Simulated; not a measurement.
AlGa3N4, ordered on the zincblende lattice (I-42m) with 8 atoms a cell, relaxed with r2SCAN: space group I-42m (No. 121), tetragonal; a = 4.466 Å, c = 8.928 Å in the conventional setting, 11.13 Å³ an atom. Al has 4 N at 1.89 Å; N has 1 Al at 1.89 Å and 3 Ga at 1.95 Å; Ga has 4 N at 1.95 Å. The primitive cell holds 8 atoms in 89.03 Å³. Spin-unpolarised throughout. Whether this structure exists isn't addressed.

Computed values: HSE06 (4×4×4) gives a least gap of 3.62 eV, direct. r2SCAN's ε∞ is 5.12.

**Question.** What is the density?

**Answer.** The cell holds 1 Al, 4 N, 3 Ga: M = 1×26.982 + 4×14.007 + 3×69.723 = 292.18 u in V = 89.03 Å³. ρ = 1.66054 × M/V = 1.66054 × 292.18/89.03 = 5.450 g/cm³, for the static r2SCAN lattice.

**Question.** At what wavelength does absorption set in by HSE06, excitons left aside?

**Answer.** λ = 1239.84 eV nm/E: 342 nm for the least gap. That lies in the ultraviolet, so by this gap the crystal is transparent to visible light.

**Question.** What refractive index and reflectivity at normal incidence follow, below the gap and above the phonons?

**Answer.** n = √5.12 = 2.263; R = ((n − 1)/(n + 1))² = (1.263/3.263)² = 15.0 % a face.

The meshes of the hybrids are coarse, so their gaps aren't converged to the digits shown.

Time and hardware: 5 timed runs behind this (inputs of 8 atoms) took 3.4 to 73 s of wall time each (median 21 s), on 4 threads of AMD EPYC 9R45 (Zen 5). For example: r2SCAN relaxation, 15 s; HSE06 single point, 35 s. This isn't a like-for-like benchmark. The hosts were shared with other jobs. The program was a development build.
